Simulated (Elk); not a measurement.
## Band table of CdO (Fm-3m)

```
cell (Å)
  0.0000 2.1600 2.1600
  2.1600 0.0000 2.1600
  2.1600 2.1600 0.0000
atom  nuclear charge  fractional position
  1  48.00  0.0000 0.0000 0.0000
  2  8.00  0.5000 0.5000 0.5000
```

This is a prototype cell at a chosen volume, and whether it is the ground state is a separate question.

Level of theory: DFT with PBE, scalar-relativistic, in Elk 11.2.3 (with local patches); a Γ-centred 12×12×12 k mesh, Fermi–Dirac smearing of 0.054 eV, R·Kmax = 7.5, lmax = 8, sphere radii Cd 1.94, O 1.94 bohr, no spin polarisation. all-electron APW+lo with Dirac cores.

Elk's basis wasn't converged run by run; on seven test crystals its gaps without spin–orbit coupling lay within 0.04 eV of a second all-electron code.

Path points, in fractions of the reciprocal vectors: Γ (0.000, 0.000, 0.000), X (0.500, 0.000, 0.500), U (0.625, 0.250, 0.625), K (0.375, 0.375, 0.750), L (0.500, 0.500, 0.500), W (0.500, 0.250, 0.750). The distance column jumps between branches of the path. Levels in eV from the valence-band top; bands 4 to 13, counted from the lowest band of the run. The gap is 0.10 eV.

```
# k(1/Å) point b4 b5 b6 b7 b8 b9 b10 b11 b12 b13
0.000 Γ -19.77 -7.63 -7.63 -7.63 -7.11 -7.11 -2.67 -2.67 -2.67 0.10
0.139 - -19.73 -7.65 -7.62 -7.62 -7.25 -7.10 -2.76 -2.66 -2.66 0.44
0.277 - -19.63 -7.70 -7.60 -7.58 -7.58 -7.07 -2.93 -2.65 -2.65 1.27
0.416 - -19.47 -8.03 -7.79 -7.53 -7.53 -7.03 -3.06 -2.65 -2.65 2.31
0.554 - -19.29 -8.41 -7.91 -7.45 -7.45 -6.95 -3.15 -2.69 -2.69 3.39
0.693 - -19.11 -8.64 -8.04 -7.32 -7.32 -6.88 -3.25 -2.80 -2.80 4.35
0.831 - -18.96 -8.65 -8.17 -7.15 -7.15 -6.81 -3.41 -2.97 -2.97 5.05
0.970 - -18.85 -8.42 -8.29 -6.94 -6.94 -6.74 -3.70 -3.21 -3.21 5.39
1.108 - -18.79 -8.38 -7.97 -6.72 -6.72 -6.69 -4.15 -3.48 -3.48 5.35
1.247 - -18.76 -8.45 -7.34 -6.64 -6.51 -6.51 -4.76 -3.74 -3.74 5.13
1.385 - -18.75 -8.49 -6.68 -6.62 -6.36 -6.36 -5.41 -3.90 -3.90 4.97
1.454 X -18.75 -8.49 -6.62 -6.52 -6.35 -6.35 -5.56 -3.92 -3.92 4.95
1.519 - -18.75 -8.49 -6.66 -6.65 -6.35 -6.20 -5.59 -3.91 -3.87 4.99
1.647 - -18.71 -8.49 -7.02 -6.92 -6.37 -5.78 -5.77 -3.88 -3.50 5.26
1.776 - -18.66 -8.51 -7.36 -7.30 -6.41 -6.05 -5.32 -3.84 -2.93 5.76
1.904 - -18.59 -8.58 -7.69 -7.65 -6.49 -6.30 -4.86 -3.82 -2.27 6.41
1.969 U -18.55 -8.65 -7.87 -7.77 -6.53 -6.39 -4.63 -3.82 -1.94 6.77
2.859 K -18.55 -8.65 -7.87 -7.77 -6.53 -6.39 -4.63 -3.82 -1.94 6.77
3.000 - -18.49 -8.85 -8.20 -7.98 -6.62 -6.46 -4.15 -3.83 -1.25 7.58
3.140 - -18.47 -9.04 -8.44 -8.13 -6.74 -6.45 -3.87 -3.72 -0.68 7.58
3.280 - -18.51 -9.14 -8.58 -8.21 -6.87 -6.45 -3.91 -3.34 -0.29 6.66
3.420 - -18.62 -9.10 -8.61 -8.23 -7.00 -6.50 -3.97 -3.05 -0.14 5.77
3.561 - -18.80 -8.90 -8.53 -8.18 -7.14 -6.60 -4.02 -2.84 -0.24 4.90
3.701 - -19.01 -8.58 -8.36 -8.09 -7.27 -6.76 -4.02 -2.71 -0.57 4.00
3.841 - -19.24 -8.21 -8.10 -7.97 -7.38 -6.93 -3.93 -2.65 -1.05 3.07
3.981 - -19.45 -7.87 -7.84 -7.78 -7.49 -7.09 -3.71 -2.64 -1.60 2.12
4.122 - -19.62 -7.72 -7.66 -7.56 -7.46 -7.16 -3.33 -2.65 -2.12 1.20
4.262 - -19.73 -7.65 -7.62 -7.61 -7.21 -7.14 -2.90 -2.66 -2.52 0.44
4.402 Γ -19.77 -7.63 -7.63 -7.63 -7.11 -7.11 -2.67 -2.67 -2.67 0.10
4.535 - -19.73 -7.65 -7.62 -7.62 -7.17 -7.17 -2.91 -2.58 -2.58 0.40
4.667 - -19.64 -7.74 -7.62 -7.62 -7.28 -7.28 -3.43 -2.32 -2.32 1.08
4.800 - -19.48 -7.93 -7.74 -7.74 -7.28 -7.28 -3.94 -1.96 -1.96 1.89
4.932 - -19.28 -8.20 -8.00 -8.00 -7.19 -7.19 -4.32 -1.54 -1.54 2.69
5.065 - -19.05 -8.57 -8.26 -8.26 -7.06 -7.06 -4.54 -1.11 -1.11 3.40
5.198 - -18.82 -8.97 -8.49 -8.49 -6.91 -6.91 -4.61 -0.72 -0.72 3.94
5.330 - -18.60 -9.35 -8.69 -8.69 -6.79 -6.79 -4.59 -0.39 -0.39 4.25
5.463 - -18.43 -9.63 -8.82 -8.82 -6.69 -6.69 -4.52 -0.14 -0.14 4.36
5.595 - -18.34 -9.79 -8.88 -8.88 -6.64 -6.64 -4.48 -0.02 -0.02 4.36
5.662 L -18.33 -9.81 -8.89 -8.89 -6.64 -6.64 -4.47 0.00 0.00 4.36
5.730 - -18.33 -9.80 -8.88 -8.88 -6.64 -6.64 -4.47 -0.06 -0.02 4.42
5.867 - -18.35 -9.68 -8.81 -8.80 -6.64 -6.63 -4.48 -0.47 -0.15 4.89
6.004 - -18.38 -9.48 -8.69 -8.66 -6.66 -6.63 -4.51 -1.14 -0.41 5.64
6.142 - -18.42 -9.21 -8.50 -8.49 -6.64 -6.63 -4.52 -1.91 -0.79 6.56
6.279 - -18.46 -8.93 -8.33 -8.30 -6.59 -6.53 -4.52 -2.69 -1.28 7.55
6.416 - -18.50 -8.66 -8.22 -8.14 -6.51 -6.30 -4.47 -3.43 -1.81 7.86
6.553 - -18.52 -8.43 -8.17 -8.11 -6.40 -6.00 -4.37 -4.04 -2.26 7.67
6.690 W -18.53 -8.29 -8.14 -8.14 -6.33 -5.81 -4.31 -4.31 -2.45 7.60
6.822 - -18.55 -8.30 -8.19 -7.95 -6.35 -5.82 -4.59 -4.12 -2.53 7.28
6.954 - -18.60 -8.39 -7.89 -7.71 -6.35 -5.81 -4.94 -4.00 -2.74 6.58
7.087 - -18.66 -8.45 -7.45 -7.41 -6.35 -5.78 -5.35 -3.94 -3.07 5.85
7.219 - -18.71 -8.48 -7.05 -6.98 -6.35 -5.78 -5.71 -3.92 -3.50 5.29
7.351 - -18.75 -8.49 -6.66 -6.66 -6.35 -6.20 -5.59 -3.92 -3.86 4.99
7.417 X -18.75 -8.49 -6.62 -6.52 -6.35 -6.35 -5.56 -3.92 -3.92 4.95
```

Timing: the Elk run behind this (2 atoms in its input) took 24 s (wall time) on one thread of Arm Neoverse V1. Launch command: `OMP_NUM_THREADS=1 elk`. The host was shared with other jobs.
